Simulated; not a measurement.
Theory: DFT PBE, scalar-relativistic, plane waves, PAW. All cells share a 420 eV cutoff and Γ-centred k meshes spaced at most about 0.3 Å⁻¹ (about 0.25 or finer for metals, 2π included). No spin polarisation.

Formation energies are uncorrected and refer to the elements' standard structures at the same level (O₂ as a molecule).

Temperature and zero-point effects are left out. Only the structures computed here compete, so a lower one can exist. Spin–orbit coupling, which can matter for Hf, is left out.

A search for La2HfO2 gave 7 distinct relaxed structures. Coordination counts O atoms around Hf and La (those within 1.25 times the shortest such distance or 1.15 times the sum of covalent radii; the shortest distance is added where it is long for a bond). Cells relaxed within their symmetry can be saddle points.

**Question.** What is the best candidate for La2HfO2?

**Answer.** The one with space group Cmmm (No. 65), reached from: Nd2CdCu2 type (Cmmm). It has a = 3.574 Å, b = 17.776 Å, c = 3.601 Å, 22.9 Å³/atom, no gap on the mesh. La is surrounded by 4 O at 2.54 Å and 4 Hf at 3.41 Å; Hf has 2 O at 2.13 Å and 8 La at 3.41 Å; O has 1 Hf at 2.13 Å and 4 La at 2.54 Å. Its energy over the elements is −2.04 eV/atom. Whether it is stable depends on the other phases of the system, which aren't compared here. An observed structure of this formula, if there is one, may be missing.

```cif
data_structure
_symmetry_space_group_name_H-M 'Cmmm'
_symmetry_Int_Tables_number 65
_cell_length_a 3.5742
_cell_length_b 17.7758
_cell_length_c 3.6008
_cell_angle_alpha 90.000
_cell_angle_beta 90.000
_cell_angle_gamma 90.000
_cell_volume 228.77
loop_
_atom_site_label
_atom_site_type_symbol
_atom_site_symmetry_multiplicity
_atom_site_Wyckoff_symbol
_atom_site_fract_x
_atom_site_fract_y
_atom_site_fract_z
_atom_site_occupancy
La1 La 4 i 0.00000 0.62834 0.00000 1
Hf1 Hf 2 d 0.00000 0.00000 0.50000 1
O1 O 4 j 0.00000 0.88038 0.50000 1
```

**Question.** How much higher is the P6/mmm structure with 23.5 Å³/atom and coordination La 2, Hf 6 from 3.2 Å (reached from: random cell)?

**Answer.** 1.14 eV/atom. It has no gap on its mesh.

**Question.** How much higher is the P-6m2 structure with 25.2 Å³/atom and coordination La 3, Hf 2 (reached from: random cell)?

**Answer.** 64 meV/atom. It has no gap on its mesh.
